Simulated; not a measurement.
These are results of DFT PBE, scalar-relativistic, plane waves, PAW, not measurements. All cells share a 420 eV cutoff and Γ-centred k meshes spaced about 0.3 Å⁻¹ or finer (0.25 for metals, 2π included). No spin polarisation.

Relaxed structures of Al₄GaRu₂, with energies over the first row. Coordination counts all near atoms (those within 1.25 times the shortest distance at each site; a plus sign parts nearer from farther groups).

```json
{"#": "1", "form": "C2/m", "sites": "Al 8j; Ga 2b; Ru 4i", "V (Å³/atom)": "15.9", "coordination": "Al 11, Ga 2+8, Ru 9+1", "ΔE (meV/atom)": "0"}
{"#": "2", "form": "P4/mmm", "sites": "Al 4j; Ga 1b; Ru 2e", "V (Å³/atom)": "15.4", "coordination": "Al 12, Ga 14, Ru 8+4", "ΔE (meV/atom)": "152"}
```

A further structure, relaxed alike:

```yaml
crystal:
  lattice:
    - [8.69002, 0.00000, 0.00000]
    - [0.00000, 8.69002, 0.00000]
    - [0.00000, 0.00000, 2.83705]
  atoms:
    - { symbol: Al, position: [0.79466, 0.06490, 0.00000] }
    - { symbol: Al, position: [0.43510, 0.70534, 0.00000] }
    - { symbol: Al, position: [0.20534, 0.93510, 0.00000] }
    - { symbol: Al, position: [0.56490, 0.29466, 0.00000] }
    - { symbol: Al, position: [0.93510, 0.79466, 0.00000] }
    - { symbol: Al, position: [0.06490, 0.20534, 0.00000] }
    - { symbol: Al, position: [0.29466, 0.43510, 0.00000] }
    - { symbol: Al, position: [0.70534, 0.56490, 0.00000] }
    - { symbol: Ga, position: [0.50000, 0.00000, 0.00000] }
    - { symbol: Ga, position: [0.00000, 0.50000, 0.00000] }
    - { symbol: Ru, position: [0.67841, 0.82159, 0.50000] }
    - { symbol: Ru, position: [0.32159, 0.17841, 0.50000] }
    - { symbol: Ru, position: [0.17841, 0.67841, 0.50000] }
    - { symbol: Ru, position: [0.82159, 0.32159, 0.50000] }
```

Q: Place it among the others.

A: It is the highest, 169 meV/atom above row 1, with space group P4/mbm (No. 127) and 15.3 Å³/atom. Counting all near atoms, this cell has Al 10, Ga 10, Ru 12 and row 1 has Al 11, Ga 2+8, Ru 9+1. Al has 1 Ga at 2.62 Å, 2 Al at 2.65 Å, 4 Ru at 2.65–2.74 Å and 3 Al at 2.82–2.84 Å; Ga is surrounded by 4 Ru at 2.61 Å, 4 Al at 2.62 Å and 2 Ga at 2.84 Å; Ru is surrounded by 2 Ga at 2.61 Å, 8 Al at 2.65–2.74 Å and 2 Ru at 2.84 Å.

For metals, differences of a few meV/atom aren't resolved. Trial moments fell under 0.15 μB along the way in C2/m, P4/mmm and P4/mbm; another start might hold them. With atoms moved at random, row 1 came back. Row 2 and the further cell had no clear such test and can be saddle points.

Wall-clock times, where recorded: PBE single point (3 runs, 7 to 14 atoms), 24 to 54 s each on one thread; PBE cell relaxation (3 runs, 7 to 14 atoms), 98 s to 3.3 min each on one thread; PBE phonon run, 5.7 min on 3 threads. They ran on Arm Neoverse V1. Launch command of the longest: `dft run input.yaml --threads 3 --pin off --max-ram 7680MiB --backend cpu --events-out ev --progress --plain --runs-dir out`. This isn't a like-for-like benchmark. The hosts were shared with other jobs. The program was a development build.
